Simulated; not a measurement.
# WO₃ at a changed volume: Electric field gradients

The cell is a measured structure from the Crystallography Open Database (COD), relaxed with PBE at fixed cell and then changed (volume scaled by 0.97).

Space group P6/mmm (No. 191); a = 7.2243, c = 3.8596 Å, γ = 120.00°.

```csv
site,Wyckoff,site symmetry,x,y,z
W,3f,mmm,0.5000,0.0000,0.0000
O4,3g,mmm,0.5000,0.0000,0.5000
O7,6l,mm2,0.2116,0.4231,0.0000
```

One atom of each set is listed.

Computed with an electronic-structure code: DFT, PBE, plane waves and PAW, scalar-relativistic, 420 eV cutoff, Γ-centred 4×4×6 k-points, Fermi–Dirac smearing 0.02 eV.

V_zz is the principal component of the electric field gradient with the largest magnitude, η = (V_xx − V_yy)/V_zz and C_Q = eQV_zz/h.

17O: I = 5/2, Q = -25.58 mb. Quadrupole moments are those of Pyykkö's year-2017 table.

```tsv
site	atoms	first shell	V_zz (10²¹ V/m²)	η	C_Q (MHz)
W	3	6 O at 1.87–1.93 Å	19.55	0.45	–
O4	3	2 W at 1.93 Å, angle 180°	4.01	0.03	-2.48
O7	6	2 W at 1.87 Å, angle 150°	1.58	0.14	-0.976
```

At O4 V_zz points along the line of its two bonds (within 1°). At O7 V_zz runs parallel to the line that joins its two neighbours (within 1°).

W has no stable isotope with a ground-state quadrupole moment in the table, so no C_Q is given.

Without spin–orbit coupling the gradients at and beside W can be off by some per cent, at some sites by more. At this changed cell the PBE pressure is 10 GPa. The atoms aren't relaxed in the changed cell (largest force 0.3 eV/Å).

Time and hardware: the run behind this (12 atoms in its input) needed 15 s of wall time on one thread of Arm Neoverse V2. Command: `dft run input.yaml --threads 1 --pin off --max-ram 2560MiB --backend cpu --events-out ev --progress --plain --runs-dir out`. The host was shared, so the time is rough. The program was a development build.
